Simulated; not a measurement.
## Cs$_{2}$ZrF$_{6}$: settings compared

The input file (plane waves):

```yaml
crystal:
  lattice:
    - [6.302669, 0.0, 0.0]
    - [-3.151335, 5.458275, 0.0]
    - [0.0, 0.0, 4.931634]
  atoms:
    - { symbol: F, position: [0.167, 0.833, 0.206] }
    - { symbol: F, position: [0.167, 0.334, 0.206] }
    - { symbol: F, position: [0.666, 0.833, 0.206] }
    - { symbol: F, position: [0.833, 0.167, 0.794] }
    - { symbol: F, position: [0.334, 0.167, 0.794] }
    - { symbol: F, position: [0.833, 0.666, 0.794] }
    - { symbol: Cs, position: [0.3333, 0.6667, 0.691] }
    - { symbol: Cs, position: [0.6667, 0.3333, 0.309] }
    - { symbol: Zr, position: [0.0, 0.0, 0.0] }
  symmetry: { tolerance: 0.0003 }
kpoints:
  mp_grid: { grid: [4, 4, 4], shift: [0, 0, 0] }
magnetization:
  spin_polarized: false
scf:
  occupations: { method: gaussian, width: 0.186 }
hamiltonian:
  pseudopotentials: { kind: paw }
  xc: r2scan
basis:
  ecutwfc: 500
output:
  forces: true
  stress: true
  eigenvalues: true
```

Launch command:

```bash
dft run input.yaml --threads 1 --pin off --max-ram 2560MiB --backend cpu --events-out ev --progress --plain --runs-dir out
```

Origin of the cell: a known structure type with other elements, at an estimated volume, so it need not be a known compound.

Output of this run (shortened):

```
Warning: the atoms were moved onto the symmetric positions of the space group found under crystal.symmetry.tolerance 3.0e-4 (fractional; no operation is sought that the atoms, as they stand i […]
Pseudopotentials: kind: paw
Pseudopotential: F, paw, valence charge 7, recommended cutoff 500 eV (meta_gga), F.paw
Pseudopotential: Cs, paw, valence charge 9, recommended cutoff 500 eV (meta_gga), Cs.paw
Pseudopotential: Zr, paw, valence charge 12, recommended cutoff 500 eV (meta_gga), Zr.paw
Functional definition: r2SCAN
  exchange = r2scan_x(k0 = k0, k1 = k1, a1 = a1)
  correlation = r2scan_c
Crystal: 9 atoms, lattice volume = 169.657 Å³
Basis set: ecut = 500 eV, 4349 PW (Γ), exchange–correlation on 192×192×144 points (64 copies of the dense FFT grid, shifted against one another)
Bands: 45, of which v1, the nominal top of the filled ones, is band 36 counted from 1 (35 counted from 0)
[… 12 lines left out …]
Initial density: superposition of atomic densities (neutral atoms: chi_scale 0, normalization atom), corrected by the library's trained network
Functional: x = r2scan, c = r2scan; τ floored in thin density (d = 2e-4 eV/Å³)
SCF iter   1: F=—  HF=-20440.614679 eV  Δρ=1.07e-2  dr2=2.56e-1  dr2_τ=2.28e-1
SCF iter   2: F=—  HF=-20440.690620 eV  Δρ=4.94e-3  dr2=1.50e-2  dr2_τ=7.60e-3  defer=36
SCF iter   3: F=—  HF=-20440.689044 eV  Δρ=1.80e-3  dr2=3.81e-3  dr2_τ=5.39e-4  defer=23
SCF iter   4: F=—  HF=-20440.688233 eV  Δρ=3.42e-4  dr2=1.18e-4  dr2_τ=2.31e-5  defer=23
SCF iter   5: F=—  HF=-20440.688236 eV  Δρ=5.63e-5  dr2=6.70e-6  dr2_τ=4.32e-7  defer=23
SCF iter   6: F=—  HF=-20440.688182 eV  Δρ=2.06e-5  dr2=7.34e-7  dr2_τ=6.71e-8  defer=23
SCF iter   7: F=-20440.688182 eV  HF=-20440.688182 eV  Δρ=4.97e-6  dr2=4.55e-8  dr2_τ=1.64e-9
SCF 1 converged in 7 iterations: F = -20440.688182 eV  dr2 = 4.55e-8
SCF converged after 7 iterations
Free energy (F): -20440.688182 eV
Harris-Foulkes:  -20440.688182 eV  (|F-HF|=2.40e-8)
Internal energy: -20440.688182 eV  (E = F + TS)
E sigma→0 (E₀):  -20440.688182 eV
Fermi energy:    4.845193 eV
--- Per-component energies (eV) ---
  E_band       = -518.198314
  E_kinetic    = 1863.382498
  E_local      = -5414.857693  (includes V_loc(G=0)·N_el)
  E_nonlocal   = 568.029411
  E_hartree    = 2054.062616
  E_xc         = -959.880332
  E_vxc        = -1189.290591  (∫ρ·V_xc dr)
  E_paw        = -14371.820066  (= ΣΔE_a)
  E_vpaw       = -531.487039  (= ΣTr[D̂ρ^β])
  E_aug_tail   = 0.006074  (compensation charges beyond the density's cutoff)
  E_vtau       = 77.886380  (kinetic-family band-sum trace: ∫τ·v_τ [+ j·A + Jᵃ·Aᵃ] dr)
  E_ewald      = -4179.357358
  E_core_change = -0.253332  (= ΣΔE_core)
  E_smearing   = -0.000000  (= −TS)
  Σ components = -20440.688182   (vs F -20440.688182, Δ=0.00e0)
--- Forces (eV/Å), atoms counted from 1 ---
  atom   1  F     -1.234570     0.712779    -0.205900
  atom   2  F      0.000000    -1.425558    -0.205900
[… 2 lines left out …]
  atom   5  F     -1.234570    -0.712779     0.205900
  atom   6  F     -0.000000     1.425558     0.205900
  atom   7  Cs     0.000000     0.000000     0.088360
  atom   8  Cs    -0.000000    -0.000000    -0.088360
  atom   9  Zr     0.000000     0.000000     0.000000
  max |Σ_I F_I| component: 1.11e-16 eV/Å
--- Stress (GPa, compression-positive) ---
       -4.481434       0.000000      -0.000000
        0.000000      -4.481434      -0.000000
       -0.000000       0.000000      -0.235179
  P = ⅓ Tr σ = -3.0660 GPa (-30.660 kbar)
```

The same input was run again with these changes:

1. `hamiltonian.hubbard` default → { sites: [{ species: Zr, l: d, u_eff: 5.0 }], double_counting: fll }; `kpoints.mp_grid.grid` [4, 4, 4] → [1, 1, 1]
2. `kpoints.mp_grid.grid` [4, 4, 4] → [3, 3, 3]; `basis.xc_grid` default → 4
3. `scf.occupations.method` gaussian → cold; `scf.occupations.width` 0.186 → 0.3
4. `scf.mixing` default → { algorithm: anderson, beta: 0.005, ndim: 1 }; `scf.max_iter` default → 100

```tsv
run	end	SCF iterations	P (GPa)	max force component (eV/Å)	moment (μB)	ΔE(σ→0) (meV/atom)
base	converged	7	-3.07	1.426	–	0
1	converged	9	-0.67	1.134	–	–
2	converged	7	-3.07	1.426	–	0.01
3	converged	7	-3.07	1.426	–	0.00
4	converged	38	-3.07	1.426	–	0.00
```

Energies are compared only where functional, datasets, charge and starting cell are the same.

Not properties of the system: run 1 (too coarse or loose: `kpoints.mp_grid.grid` = [1, 1, 1]).

Caveats of the base run: wide smearing.

The base run ran for 6.9 s of wall time on 1 CPU thread(s) of a shared host, from the program's own first density.
